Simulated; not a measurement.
## Polymorphs of Lu3Hf2F

Level of theory: DFT PBE, scalar-relativistic, plane waves, PAW. All cells share a 420 eV cutoff and Γ-centred k meshes spaced at most about 0.3 Å⁻¹ (about 0.25 or finer for metals, 2π included). No spin polarisation.

The zero of energy is the elements' standard structures at the same level (F₂ as a molecule); no fitted shifts are applied.

Temperature and zero-point effects are left out. Only the structures computed here compete, so a lower one can exist. These runs have no spin–orbit coupling, which can matter for Hf.

Invented guesses were relaxed alike, and ends that match in structure were merged. ΔE counts from the first row. Coordination counts Hf or Lu atoms around F (for each partner element, those within 1.25 times its shortest distance or 1.15 times the sum of covalent radii, where it is the nearest in units of that sum or under 1.3; the shortest distance is added where it exceeds 1.18 times the sum of covalent radii). The ends were matched against large subsets of the Crystallography Open Database and the Materials Project, so a missing match doesn't prove that a structure is unreported.

```tsv
#	reached from	type and space group	atoms	Å³/atom	coordination	ΔE (meV/atom)	gap on mesh (eV)	in databases
1	Dy2AlCo3 type (R-3m)	R-3m (No. 166)	6	23.3	F 6	0	0.00	no match
2	Er2Mg3Ru type (P4/mmm)	P4/mmm (No. 123)	6	23.0	F 8 from 2.8 Å	59	0.00	no match
3	EuAl2Ag3 type (P6/mmm)	P6/mmm (No. 191)	6	28.6	F 6 from 3.5 Å	1066	0.00	no match
4	random cell	P4/mmm (No. 123)	6	26.5	F 4	1106	0.00	no match
```

The lowest: Space group R-3m (No. 166), trigonal, a = 6.601 Å, c = 11.113 Å. Lu has 2 F at 2.66 Å, 2 Hf at 3.07 Å, 4 Lu at 3.30 Å and 4 Hf at 3.54 Å; Hf is surrounded by 1 Hf at 2.59 Å, 3 Lu at 3.07 Å and 6 Lu at 3.54 Å; F is surrounded by 6 Lu at 2.66 Å. Its energy over the elements is −0.34 eV/atom. It lies below the elements, which doesn't yet make it stable against other compounds or structures. An observed structure of this formula, if there is one, may be missing.

```cif
data_structure
_symmetry_space_group_name_H-M 'P 1'
_symmetry_Int_Tables_number 1
_cell_length_a 5.3146
_cell_length_b 5.3146
_cell_length_c 5.3146
_cell_angle_alpha 76.778
_cell_angle_beta 76.778
_cell_angle_gamma 76.778
_cell_volume 139.77
loop_
_atom_site_label
_atom_site_type_symbol
_atom_site_fract_x
_atom_site_fract_y
_atom_site_fract_z
_atom_site_occupancy
Lu1 Lu 0.00000 0.50000 0.00000 1
Lu2 Lu 0.50000 0.00000 0.00000 1
Lu3 Lu 0.00000 0.00000 0.50000 1
Hf1 Hf 0.61639 0.61639 0.61639 1
Hf2 Hf 0.38361 0.38361 0.38361 1
F1 F 0.00000 0.00000 0.00000 1
```

The second: Space group P4/mmm (No. 123), tetragonal, a = 3.237 Å, c = 13.143 Å. Lu on a site of symmetry 4mm has 4 Hf at 3.19 Å, 4 Lu at 3.24 Å, 4 Lu at 3.54 Å and 1 F at 3.87 Å; Lu on a site of symmetry 4/mmm has 4 Lu at 3.24 Å and 8 Lu at 3.54 Å; Hf has 4 F at 2.82 Å, 4 Lu at 3.19 Å and 5 Hf at 3.24–3.31 Å; around F lie 8 Hf at 2.82 Å, 4 F at 3.24 Å and 2 Lu at 3.87 Å. Counting Hf or Lu atoms around F, the first has F 6 and the second has F 8 from 2.8 Å. Cells relaxed within their symmetry can be saddle points.

```cif
data_structure
_symmetry_space_group_name_H-M 'P 1'
_symmetry_Int_Tables_number 1
_cell_length_a 3.2374
_cell_length_b 3.2374
_cell_length_c 13.1427
_cell_angle_alpha 90.000
_cell_angle_beta 90.000
_cell_angle_gamma 90.000
_cell_volume 137.74
loop_
_atom_site_label
_atom_site_type_symbol
_atom_site_fract_x
_atom_site_fract_y
_atom_site_fract_z
_atom_site_occupancy
Lu1 Lu 0.00000 0.00000 0.70549 1
Lu2 Lu 0.00000 0.00000 0.29451 1
Lu3 Lu 0.50000 0.50000 0.50000 1
Hf1 Hf 0.50000 0.50000 0.87416 1
Hf2 Hf 0.50000 0.50000 0.12585 1
F1 F 0.00000 0.00000 0.00000 1
```

Some candidate types were left out of the draw beforehand, so a known form may be missing.
